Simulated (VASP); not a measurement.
# How much does the functional matter? Screened Coulomb integrals of an active space by constrained RPA, assorted molecules

VASP 6.6.1; each system has one starting cell and one k mesh. ENCUT: 350 to 490 eV. Room added around the molecule (Å): 9; Target states: HOMO-1 to LUMO; Cutoff of the response function (eV): 80.

LDA runs on LDA potentials, the others on PBE ones.

Screened Coulomb integral, mean over all pairs of target states (eV):

| System | LDA | PBE | PBE0 | r2SCAN |
|---|---|---|---|---|
| F₂ (FF) | 13.79 | 13.74 | 14.06 | 14.11 |
| CdCl₂ ([Cl][Cd][Cl]) | 6.14 | 6.10 | 6.17 | 6.23 |
| IF (FI) | 7.92 | 7.88 | 8.08 | 8.08 |
| AgI ([Ag][I]) | 6.05 | 6.00 | 6.17 | ? |

What does r2SCAN give for AgI ([Ag][I])?

Answer: 6.13.

Bare Coulomb integral, mean over all pairs (eV):

| System | LDA | PBE | PBE0 | r2SCAN |
|---|---|---|---|---|
| F₂ (FF) | 17.49 | 17.41 | 17.17 | 17.45 |
| CdCl₂ ([Cl][Cd][Cl]) | 7.53 | 7.47 | 7.31 | 7.49 |
| IF (FI) | 9.60 | 9.56 | 9.52 | 9.63 |
| AgI ([Ag][I]) | 7.58 | 7.52 | 7.42 | 7.53 |

LDA above PBE for every system; PBE0 below PBE for every system; r2SCAN above PBE for every system.

Limits: noted for F₂ (FF), IF (FI): bands 6 and 7 have equal energies, and equal levels are mixed arbitrarily, so single integrals with them aren't fixed; noted for CdCl₂ ([Cl][Cd][Cl]): bands 12 and 13 have equal energies, and equal levels are mixed arbitrarily, so single integrals with them aren't fixed; noted for AgI ([Ag][I]): bands 8 and 9 have equal energies, and equal levels are mixed arbitrarily, so single integrals with them aren't fixed.

## Input for F₂ (FF) under PBE0

INCAR.step1:
```
ENCUT    = 490            # plane-wave cutoff, eV
PREC     = Accurate       # precision mode
ISMEAR   = -1             # smearing method
SIGMA    = 0.02           # smearing width, eV
LASPH    = T              # aspherical terms in the spheres
EDIFF    = 1E-7           # SCF threshold, eV
GGA      = PE             # functional
LHFCALC  = T              # exact exchange
AEXX     = 0.25           # exact-exchange fraction
ALGO     = Normal         # electronic algorithm
NELM     = 150            # most SCF steps
LWAVE    = T              # write WAVECAR
LCHARG   = F              # write CHGCAR
```

INCAR.step2, as INCAR.step1 but for:
```
- NELM = 150
+ NELM = 40
+ NELMIN = 12
+ NBANDS = 283
+ LOPTICS = T
```

INCAR.step3:
```
ENCUT    = 490            # plane-wave cutoff, eV
PREC     = Accurate       # precision mode
ISMEAR   = -1             # smearing method
SIGMA    = 0.02           # smearing width, eV
LASPH    = T              # aspherical terms in the spheres
GGA      = PE             # functional
LHFCALC  = T              # exact exchange
AEXX     = 0.25           # exact-exchange fraction
ALGO     = CRPA           # electronic algorithm
NBANDS   = 288            # bands
ENCUTGW  = 80             # cutoff of the response function
PRECFOCK = Fast         
LOCALIZED_BASIS= BLOCH        
LWAVE    = F              # write WAVECAR
LCHARG   = F              # write CHGCAR
NCRPA_BANDS= 6 7 8        
NTARGET_STATES= 6 7 8         
```

KPOINTS:
```
k-points
0
Gamma
  1 1 1
```

POSCAR:
```
F
1.0
   10.1700000000      0.0000000000      0.0000000000
    0.0000000000      9.4200000000      0.0000000000
    0.0000000000      0.0000000000      9.5900000000
F
2
Direct
    0.4425860400      0.5225477700      0.4692387900
    0.5574139600      0.4774522300      0.5307612100
```

Commands (each step's output is kept before the next begins):
```
cat potpaw_PBE.64/F_GW/POTCAR > POTCAR
cp INCAR.step1 INCAR
mpirun -np 8 vasp_std > vasp.out
cp INCAR.step2 INCAR
mpirun -np 8 vasp_std > vasp.out
cp INCAR.step3 INCAR
mpirun -np 8 vasp_std > vasp.out
```

Time and hardware: 16 timed runs behind this (inputs of 2 to 3 atoms) needed 36 s to 5.5 min of wall time each (median 2 min), on 8 MPI ranks of Intel Xeon Platinum 8488C (Sapphire Rapids). The hosts were shared, so the times are rough.
